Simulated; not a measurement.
Equation of state of rubidium, hcp

All numbers below come from DFT, PBEsol, plane waves (420 eV) with PAW, scalar-relativistic. (PAW data from PBE, frozen cores regenerated.)

The cell is scaled uniformly from the relaxed one, with fractional coordinates and shape fixed. Energies are extrapolated to zero smearing, pressures are those at the given smearing. Magnetic state: spin not included.

| V (Å³/atom) | E − E₀ (meV/atom) | P (GPa) |
| --- | --- | --- |
| 76.652 | 13.2 | 0.46 |
| 80.136 | 5.3 | 0.27 |
| 83.620 | 1.1 | 0.12 |
| 87.104 | 0.0 | 0.00 |
| 90.588 | 1.4 | -0.11 |
| 94.073 | 4.9 | -0.20 |
| 97.557 | 10.2 | -0.27 |

(1) Fit a third-order Birch-Murnaghan equation.

## Answers

(1) V₀ = 86.78 Å³/atom, B₀ = 2.9 GPa, B₀′ = 3.7.

Time and hardware: 7 timed runs behind this (PBEsol equation of state; inputs of 2 atoms) took 1.4 to 2.7 s of wall time each (median 1.5 s), on 2 threads (processor not recorded). The program was a development build.
